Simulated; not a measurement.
input.yaml

```yaml
crystal:
  lattice:
    - [-1.6676110176, 1.6676110176, 1.6676110176]
    - [1.6676110176, -1.6676110176, 1.6676110176]
    - [1.6676110176, 1.6676110176, -1.6676110176]
  atoms:
    - { symbol: Ta, position: [0.0, 0.0, 0.0] }
hamiltonian:
  xc: revpbe
  pseudopotentials:
    kind: paw_fr
    paw:
      Ta: "pseudopotentials/Ta.paw"
basis:
  ecutwfc: 420
  fft_grid_basis: typed
kpoints:
  mp_grid: { grid: [13, 13, 13], shift: [0, 0, 0] }
magnetization:
  noncollinear: true
  spin_orbit: true
scf:
  occupations: { method: fermi_dirac, width: 0.1 }
```

Terminal output

```
Engine: dft, x86_64-unknown-linux-gnu
Pseudopotentials: kind: paw_fr
Pseudopotential: Ta, paw_fr, valence charge 13, recommended cutoff 420 eV (normal) 
Functional definition: revPBE
  parameter kappa = 1.245
  parameter beta = 0.06672455060314922
  exchange = pbe_x(kappa = kappa, mu = beta*pi^2/3)
  correlation = pbe_c(beta = beta)
non-collinear run that drives no moment, with spin-orbit: no starting moment large enough to seed its density (crystal.atoms[].spin), no starting occupations that ask for one, no magnetisation constraint and no magnetic field, so the semilocal B_xc is pinned to zero
Crystal: 1 atoms, lattice volume = 18.550 Å³
Basis set: ecut = 420 eV, 369 PW (Γ)
Bands: 22, of which v1, the nominal top of the filled ones, is band 13 counted from 1 (12 counted from 0)
Symmetry: 48 space group operations + 48 with time reversal
Magnetic group: BNS 229.141 (UNI 1643), of the structure as read, at distance tolerance 2.6e-5 Å
k-points: 84 of 2197
Projection manifold: j_resolved (fully-relativistic pseudo-atomic orbitals)
Non-local potential: Ta, projectors of the file, l = 0: 3, l = 1: 4, l = 2: 4, l = 3: 2
PAW form: soft (Blöchl's): semilocal exchange-correlation on the pseudo side does not see the compensation charge
PAW frozen core: Ta, regenerated for the run's functional, and the local potential with it (the file was generated under x = pbe(κ = 0.804, μ = 0.2195149727645171), c = pbe(β = 0.06672455060314922))
PAW one-centre angular grid: Ta, 590 points (default); XC on 64 Gauss nodes
Initial density: superposition of atomic densities (chi_scale 0.1, normalization cell)
Initial wavefunctions: pseudopotential atomic-orbital guess
Functional: x = revpbe(κ = 1.245, μ = 0.2195149727645171), c = pbe(β = 0.06672455060314922)
SCF iter   1: F=—  HF=-9963.835624 eV  |F-HF|=—  |Δ(HF+E_count)|=         —  Δρ=4.19e-2  dr2=3.16e-1  dr2_m=0.00e0 (ungated)  ethr=3.10e-3  |M|=0.00e0 ∫|m|=0.00e0 μB  |m|>n=0.0e0 m-floor=0.0e0 τ_xc=0.0e0  β_m=0.30  ⟨swp⟩=6.3  Hψ=4746  notcnv=0
SCF iter   2: F=—  HF=-9963.759589 eV  |F-HF|=—  |Δ(HF+E_count)|=   7.60e-2  Δρ=2.59e-2  dr2=9.76e-2  dr2_m=0.00e0 (ungated)  ethr=2.43e-3  |M|=0.00e0 ∫|m|=0.00e0 μB  |m|>n=0.0e0 m-floor=0.0e0 τ_xc=0.0e0  β_m=0.50  ⟨swp⟩=2.0  Hψ=1504  notcnv=0  defer=184
SCF iter   3: F=—  HF=-9963.743415 eV  |F-HF|=—  |Δ(HF+E_count)|=   1.62e-2  Δρ=5.65e-3  dr2=2.11e-3  dr2_m=0.00e0 (ungated)  ethr=7.51e-4  |M|=0.00e0 ∫|m|=0.00e0 μB  |m|>n=0.0e0 m-floor=0.0e0 τ_xc=0.0e0  β_m=0.67  ⟨swp⟩=2.9  Hψ=1556  notcnv=0  defer=204
SCF iter   4: F=—  HF=-9963.744537 eV  |F-HF|=—  |Δ(HF+E_count)|=   1.12e-3  Δρ=3.07e-4  dr2=7.75e-6  dr2_m=0.00e0 (ungated)  ethr=1.62e-5  |M|=0.00e0 ∫|m|=0.00e0 μB  |m|>n=0.0e0 m-floor=0.0e0 τ_xc=0.0e0  β_m=0.70  ⟨swp⟩=2.0  Hψ=1232  notcnv=0  defer=204
SCF iter   5: F=—  HF=-9963.744541 eV  |F-HF|=—  |Δ(HF+E_count)|=   3.68e-6  Δρ=6.02e-5  dr2=1.30e-7  dr2_m=0.00e0 (ungated)  ethr=5.96e-8  |M|=0.00e0 ∫|m|=0.00e0 μB  |m|>n=0.0e0 m-floor=0.0e0 τ_xc=0.0e0  β_m=0.85  ⟨swp⟩=2.3  Hψ=1360  notcnv=0  defer=204
SCF iter   6: F=-9963.744541 eV  HF=-9963.744541 eV  |F-HF|=1.10e-9  |Δ(HF+E_count)|=   1.31e-7  Δρ=6.19e-6  dr2=2.40e-9  dr2_m=0.00e0 (ungated)  ethr=7.69e-10  |M|=0.00e0 ∫|m|=0.00e0 μB  |m|>n=0.0e0 m-floor=0.0e0 τ_xc=0.0e0  ⟨swp⟩=2.0  Hψ=1803  notcnv=0
SCF 1 converged in 6 iterations: F = -9963.744541 eV  dr2 = 2.40e-9
SCF converged after 6 iterations
Magnetization: |M| = 0.0000 μB,  M = (+0.0000, +0.0000, +0.0000) μB
Absolute magnetization: 0.0000 μB (∫|m|)
  site 0: m = (+0.0000, +0.0000, +0.0000) μB, |m| = 0.0000 μB  (R = 1.19 Å)
Free energy (F): -9963.744541 eV
Harris-Foulkes:  -9963.744541 eV  (|F-HF|=1.10e-9)
Internal energy: -9963.698975 eV  (E = F + TS)
E sigma→0 (E₀):  -9963.721758 eV
Entropy (-TS):   -0.045566 eV (-45.566 meV/atom)
Fermi energy:    18.069058 eV
--- Per-component energies (eV) ---
  E_band       = -113.519627
  E_kinetic    = 364.998871
  E_local      = -563.840285  (includes V_loc(G=0)·N_el)
  E_nonlocal   = 10.635327
  E_hartree    = 194.902804
  E_xc         = -218.045653
  E_vxc        = -203.318441  (∫ρ·V_xc dr)
  E_paw        = -8424.648285  (= ΣΔE_a)
  E_vpaw       = -111.800899  (= ΣTr[D̂ρ^β])
  E_aug_tail   = 0.000142  (compensation charges beyond the density's cutoff)
  E_ewald      = -1327.680794
  E_core_change = -0.021101  (= ΣΔE_core)
  E_smearing   = -0.045566  (= −TS)
  E_closure    = 0.000000  (closes the sum)
  Σ components = -9963.744541   (vs F -9963.744541, Δ=0.00e0)
```

Timing: the run behind this took 5.5 s of wall time on 2 threads (processor not recorded). The program was a development build.
